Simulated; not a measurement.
Input and command of a calculation (plane waves; scalar-relativistic PAW potentials unless the input names others):

```yaml
crystal:
  lattice:
    - [3.2854995573, 1.8968840538, 5.5719211462]
    - [-3.2854995573, 1.8968840538, 5.5719211462]
    - [0.0, -3.7937681076, 5.5719211461]
  atoms:
    - { symbol: Ag, position: [0.5, 0.5, 0.5] }
    - { symbol: Ag, position: [0.0, 0.0, 0.0] }
    - { symbol: Cl, position: [0.1243162785, 0.3756837215, 0.75] }
    - { symbol: Cl, position: [0.75, 0.1243162785, 0.3756837215] }
    - { symbol: Cl, position: [0.3756837215, 0.75, 0.1243162785] }
    - { symbol: Cl, position: [0.8756837215, 0.6243162785, 0.25] }
    - { symbol: Cl, position: [0.25, 0.8756837215, 0.6243162785] }
    - { symbol: Cl, position: [0.6243162785, 0.25, 0.8756837215] }
basis:
  ecutwfc: 420
kpoints:
  mp_grid: { grid: [5, 5, 5] }
hamiltonian:
  xc: pbe
  hubbard: { sites: [{ species: Ag, l: d, u_eff: 8.0 }], double_counting: amf }
scf:
  occupations: { method: tetrahedron }
output:
  forces: true
  eigenvalues: true
  stress: true
```

```bash
dft run input.yaml --threads 1 --pin off --max-ram 2560MiB --backend cpu --events-out ev --progress --plain --runs-dir out
```

Abridged log:
```
Warning: output.forces, output.stress, relax.cell or npt_langevin: where a Kohn–Sham band that disperses or a degenerate level is filled in part under the method tetrahedron, the forces or the stress that this run publishes need not agree with its energy (scf.occupations.method in the input reference, under Limitations); prefer a smearing scheme for the forces or the stress
Ag: projections on atomic orbitals take those of the free atom [Ar 3d10] 4s2 4p6 4d10 5s1, of charge +0.00 (hamiltonian.pseudopotentials.projection_atoms); the dataset's partial waves leave at most 1.2e-5 of an orbital's norm unspanned inside its sphere
Cl: projections on atomic orbitals take those of the free atom [Ne] 3s2 3p5, of charge +0.00 (hamiltonian.pseudopotentials.projection_atoms); the dataset's partial waves leave at most 2.1e-7 of an orbital's norm unspanned inside its sphere
band count auto-derived: 49 (N_el = 80.0; filled up to band 40; 48 by the electrons, moments and atoms)
Pseudopotentials: kind: paw
Pseudopotential: Ag, paw, valence charge 19, recommended cutoff 420 eV (normal)
Pseudopotential: Cl, paw, valence charge 7, recommended cutoff 420 eV (normal)
Functional definition: PBE
Crystal: 8 atoms, lattice volume = 208.352 Å³
Basis set: ecut = 420 eV, 4045 PW (Γ), exchange–correlation on 96×96×96 points (8 copies of the dense FFT grid, shifted against one another)
Bands: 49, of which v1, the nominal top of the filled ones, is band 40 counted from 1 (39 counted from 0)
Symmetry: 12 space group operations
Space group: R-3c (ITA 167), of the structure as read, at distance tolerance 5.9e-5 Å
k-points: 19 of 125
Initial density: superposition of atomic densities (chi_scale 0.1, normalization cell, long waves of neutral atoms under a Hubbard term (reshape's long-wave potential 0.03 eV rms, cloud 2.47 Å wide))
Initial wavefunctions: pseudopotential atomic-orbital guess
Functional: x = pbe(κ = 0.804, μ = 0.21951497), c = pbe(β = 0.06672455)
SCF iter   1: F=—  HF=-21660.795804 eV  |F-HF|=—  |Δ(HF+E_count)|=         —  Δρ=5.53e-2  dr2=7.42e0  ethr=3.10e-3  ⟨swp⟩=8.0  Hψ=3913  notcnv=0  defer=1
SCF iter   2: F=—  HF=-21659.198243 eV  |F-HF|=—  |Δ(HF+E_count)|=    1.60e0  Δρ=1.97e-2  dr2=3.37e-1  ethr=3.10e-3  ⟨swp⟩=3.0  Hψ=2551  notcnv=0  defer=63
SCF iter   3: F=—  HF=-21659.366856 eV  |F-HF|=—  |Δ(HF+E_count)|=   1.69e-1  Δρ=1.09e-2  dr2=1.10e-1  ethr=4.21e-4  ⟨swp⟩=3.0  Hψ=1728  notcnv=0  defer=64
SCF iter   4: F=—  HF=-21659.455354 eV  |F-HF|=—  |Δ(HF+E_count)|=   8.85e-2  Δρ=1.63e-3  dr2=7.16e-3  ethr=1.38e-4  ⟨swp⟩=2.0  Hψ=1734  notcnv=0  defer=64
SCF iter   5: F=—  HF=-21659.456251 eV  |F-HF|=—  |Δ(HF+E_count)|=   8.97e-4  Δρ=7.10e-4  dr2=1.84e-3  ethr=8.95e-6  ⟨swp⟩=3.0  Hψ=1654  notcnv=0  defer=64
SCF iter   6: F=—  HF=-21659.456420 eV  |F-HF|=—  |Δ(HF+E_count)|=   1.69e-4  Δρ=2.03e-4  dr2=2.16e-4  ethr=2.29e-6  ⟨swp⟩=3.2  Hψ=1360  notcnv=0  defer=64
SCF iter   7: F=—  HF=-21659.456522 eV  |F-HF|=—  |Δ(HF+E_count)|=   1.01e-4  Δρ=8.10e-5  dr2=3.06e-5  ethr=2.70e-7  ⟨swp⟩=2.7  Hψ=1257  notcnv=0  defer=64
SCF iter   8: F=—  HF=-21659.456378 eV  |F-HF|=—  |Δ(HF+E_count)|=   1.44e-4  Δρ=3.05e-5  dr2=3.69e-6  ethr=3.83e-8  ⟨swp⟩=3.3  Hψ=1447  notcnv=0  defer=64
SCF iter   9: F=—  HF=-21659.456379 eV  |F-HF|=—  |Δ(HF+E_count)|=   8.72e-7  Δρ=7.19e-6  dr2=2.06e-7  ethr=4.62e-9  ⟨swp⟩=3.5  Hψ=1461  notcnv=0  defer=64
SCF iter  10: F=-21659.456379 eV  HF=-21659.456379 eV  |F-HF|=4.00e-8  |Δ(HF+E_count)|=   2.06e-7  Δρ=2.23e-6  dr2=1.93e-8  ethr=1.25e-10  ⟨swp⟩=9.9  Hψ=3977  notcnv=0
SCF 1 converged in 10 iterations: F = -21659.456379 eV  dr2 = 1.93e-8
SCF converged after 10 iterations
Stability not checked: this state was not tested for a lower state beside it, because cold or Methfessel-Paxton smearing, or corrected tetrahedra, fill the levels in a way that the test cannot read (fill_not_monotonic; see scf.lower_state_search)
Free energy (F): -21659.456379 eV
Harris-Foulkes:  -21659.456379 eV  (|F-HF|=4.00e-8)
Internal energy: -21659.456381 eV  (E = F + TS)
E sigma→0 (E₀):  -21659.456379 eV
Entropy (-TS):   0.000001 eV (0.000 meV/atom)
Fermi energy:    2.793037 eV
DFT+U double counting: amf (around mean field; hamiltonian.hubbard.double_counting)
--- Forces (eV/Å), atoms counted from 1 ---
  atom   1  Ag     0.00000000     0.00000000     0.00000000
  atom   2  Ag     0.00000000     0.00000000     0.00000000
  atom   3  Cl     0.02702439     0.00000000     0.00000000
  atom   4  Cl    -0.01351220     0.02340381     0.00000000
  atom   5  Cl    -0.01351220    -0.02340381     0.00000000
  atom   6  Cl    -0.02702439     0.00000000     0.00000000
  atom   7  Cl     0.01351220    -0.02340381     0.00000000
  atom   8  Cl     0.01351220     0.02340381     0.00000000
--- Stress (GPa, compression-positive) ---
       -0.384535       0.000000       0.000000
        0.000000      -0.384535       0.000000
        0.000000       0.000000      -0.228515
  P = ⅓ Tr σ = -0.3325 GPa (-3.325 kbar)
Occupation matrices written to <dir>
```

Apart from outputs, empty bands and the relaxation, which only the reference makes, the input differs from a reference run on usual settings in scf.occupations.width: 0.01 → not typed; scf.occupations.method: "gaussian" → "tetrahedron"; hamiltonian.hubbard: not typed → {"sites": [{"species": "Ag", "l": "d", "u_eff": 8.0}], "double_counting": "amf"}; kpoints.mp_grid.grid: [6, 6, 6] → [5, 5, 5]. The reference, at the same geometry, ended its own course with pressure 0.00 GPa, largest force 0.000 eV/Å, no gap on the mesh. This run converged in 10 SCF iterations with an energy at zero smearing 44.57 meV/atom below the reference's (the Hamiltonian itself differs), pressure -0.33 GPa, largest force 0.027 eV/Å, no gap on the mesh. Its k mesh is looser than usual. The Hamiltonian differs as well, so the change in the result can't be put down to that alone.

The run took 14 s on 1 thread of Arm Neoverse V2 (shared host), peak memory 0.57 GiB.